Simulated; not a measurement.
Input deck for the program, then the block of the output on the nuclei.

The cell is an entry of the Crystallography Open Database (COD) whose atoms were relaxed with PBE, the cell held.

```yaml
crystal:
  lattice:
    - [5.8309982119, 0.0, 0.0]
    - [-2.9154991059, 5.0497925809, 0.0]
    - [0.0, 0.0, 4.755]
  atoms:
    - { symbol: Na, position: [0.3333333333, 0.6666666667, 0.0552839267] }
    - { symbol: Na, position: [0.6666666667, 0.3333333333, -0.0552839267] }
    - { symbol: H, position: [0.324430296, 0.1444632487, 0.3961289855] }
    - { symbol: H, position: [0.8555367513, 0.1799670473, 0.3961289855] }
    - { symbol: H, position: [0.8200329527, 0.675569704, 0.3961289855] }
    - { symbol: H, position: [0.675569704, 0.8555367513, 0.6038710145] }
    - { symbol: H, position: [0.1444632487, 0.8200329527, 0.6038710145] }
    - { symbol: H, position: [0.1799670473, 0.324430296, 0.6038710145] }
    - { symbol: Pt, position: [0.0, 0.0, 0.0] }
    - { symbol: O, position: [0.2976388273, 0.0201601697, 0.2431390347] }
    - { symbol: O, position: [0.9798398303, 0.2774786576, 0.2431390347] }
    - { symbol: O, position: [0.7225213424, 0.7023611727, 0.2431390347] }
    - { symbol: O, position: [0.7023611727, 0.9798398303, 0.7568609653] }
    - { symbol: O, position: [0.0201601697, 0.7225213424, 0.7568609653] }
    - { symbol: O, position: [0.2774786576, 0.2976388273, 0.7568609653] }
kpoints:
  mp_grid: { grid: [5, 5, 5] }
scf:
  occupations: { method: fermi_dirac, width: 0.02 }
hamiltonian:
  xc: r2scan
  pseudopotentials: { kind: paw }
output:
  forces: true
  stress: true
  populations: true
  efg:
    quadrupole_moments_barn: { Na: 0.104, H: 0.00285783, O: -0.02558 }
    contact_densities: true
  write_density: true
  write_potential: true
  elf: true
  volumetric_format: npy
```

```sh
dft run input.yaml --threads 1 --pin off --max-ram 2560MiB --backend cpu --events-out ev --progress --plain --runs-dir out
```

Of the output, the block on the nuclei alone is shown; the set-up, the SCF iterations, energies, forces and stress are cut. One atom of each set with nearly equal values is shown.

```
--- PAW observables at the nuclei: V_zz in 10²¹ V/m², potentials from the cell's mean, atoms counted from 1 ---
  atom   1  Na V_zz =    +0.599323   η = 0.0000   by run symmetry: allowed   C_q = +1.5071 MHz
            electrostatic potential = -978.899922 V   contact ρ = 5892.616790 e/Å³
  atom   3  H  V_zz =    +3.584526   η = 0.0840   by run symmetry: allowed   C_q = +0.2477 MHz
            electrostatic potential = -37.467905 V   contact ρ = 2.912500 e/Å³
  atom   9  Pt V_zz =    +1.463121   η = 0.0000   by run symmetry: allowed
            electrostatic potential = -16104.728223 V   contact ρ = 12079102.573205 e/Å³
  atom  10  O  V_zz =   -13.394038   η = 0.7228   by run symmetry: allowed   C_q = +8.2845 MHz
            electrostatic potential = -619.134953 V   contact ρ = 2151.579530 e/Å³
```

Hardware: 1 thread of Intel Xeon Platinum 8375C CPU @ 2.90GHz (Ice Lake) (x86_64; 2 cores open to the job, memory cap 2.5 GiB, no GPU), a shared host with a load of 0.6 a core. Wall time 25 s, CPU time 25 s, peak memory 0.87 GiB.

At this cell the principal stresses reach 5 GPa in size with r2SCAN, which can matter for small gradients. The largest force is 0.4 eV/Å, so the atoms aren't at the calculated equilibrium and relaxing them would move these values. Spin–orbit coupling is left out, which by the program's warning shifts gradients at and beside heavy atoms such as Pt by some per cent, and by up to a factor of two. With these PAW files V_zz is typically within 2 to 3 % of all-electron values, but misses above 10 % occur on Pt.
